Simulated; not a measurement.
Theory: DFT PBE, scalar-relativistic, plane waves, PAW, and for the lanthanide a 4f-in-core norm-conserving potential. All cells share a 690 eV cutoff and Γ-centred k meshes spaced about 0.3 Å⁻¹ or finer (0.25 for metals, 2π included). No spin polarisation.

A search over trial structures of Sm3Ta gave this relaxed cell.

```
CELL_PARAMETERS angstrom
3.44552 0.00000 0.00000
0.00000 7.04146 0.00000
0.00000 0.00000 9.66121
ATOMIC_POSITIONS crystal
Sm 0.00000 0.50000 0.25987
Sm 0.00000 0.00000 0.31195
Sm 0.50000 0.77025 0.00000
Sm 0.50000 0.22975 0.00000
Sm 0.00000 0.50000 0.74013
Sm 0.00000 0.00000 0.68805
Ta 0.50000 0.31135 0.50000
Ta 0.50000 0.68865 0.50000
```

Wave vectors count in units of this cell's reciprocal vectors.

Question: Does it survive phonon and random-displacement tests?

Answer: No. The phonons on a 2×1×1 q mesh of the computed 8-atom cell go imaginary, to 86i cm⁻¹ at q = (-0.50, 0.00, 0.00). (Phonon run: 10×6×4 k mesh, Gaussian smearing of 0.10 eV.) With atoms moved at random and symmetry off, it falls by 65 meV/atom into P4/mmm (No. 123). Conventional cell: a = 7.138 Å, c = 9.290 Å. Around Sm on a site of symmetry 2mm lie 4 Ta at 3.19 Å and 9 Sm at 3.57–3.76 Å; Sm on a site of symmetry 4mm has 4 Ta at 3.21 Å, 8 Sm at 3.43–3.64 Å and 1 Sm at 4.17 Å; Sm on a second site of symmetry 4mm has 9 Sm at 3.44–3.73 Å and 4 Ta at 3.55 Å; Ta is surrounded by 2 Ta at 2.74 Å, 6 Sm at 3.19–3.21 Å and 2 Sm at 3.55 Å; 1 more site not described.

```cif
data_structure
_symmetry_space_group_name_H-M 'P4/mmm'
_symmetry_Int_Tables_number 123
_cell_length_a 7.1384
_cell_length_b 7.1384
_cell_length_c 9.2902
_cell_angle_alpha 90.000
_cell_angle_beta 90.000
_cell_angle_gamma 90.000
_cell_volume 473.39
loop_
_atom_site_label
_atom_site_type_symbol
_atom_site_symmetry_multiplicity
_atom_site_Wyckoff_symbol
_atom_site_fract_x
_atom_site_fract_y
_atom_site_fract_z
_atom_site_occupancy
Sm1 Sm 4 i 0.50000 0.00000 0.29906 1
Sm2 Sm 2 g 0.00000 0.00000 0.22468 1
Sm3 Sm 2 h 0.50000 0.50000 0.31485 1
Sm4 Sm 4 j 0.72980 0.27020 0.00000 1
Ta1 Ta 4 k 0.80809 0.80809 0.50000 1
```

Spin–orbit coupling, which can matter for Ta, is left out. Phonons of metals hang on the k mesh and the smearing.

The lanthanide is trivalent by construction, without f bands, f moments or other valences.

Wall-clock times, where recorded: PBE cell relaxation (2 runs, 8 to 16 atoms), 96 s to 7.9 min each on 1 to 4 threads; PBE phonon run, 19 min on 3 threads. They ran on Intel Xeon 6975P-C (Granite Rapids). Launch command of the longest: `dft run input.yaml --threads 3 --pin off --max-ram 8448MiB --backend cpu --events-out ev --progress --plain --runs-dir out`. This isn't a like-for-like benchmark. The hosts were shared with other jobs. The program was a development build.
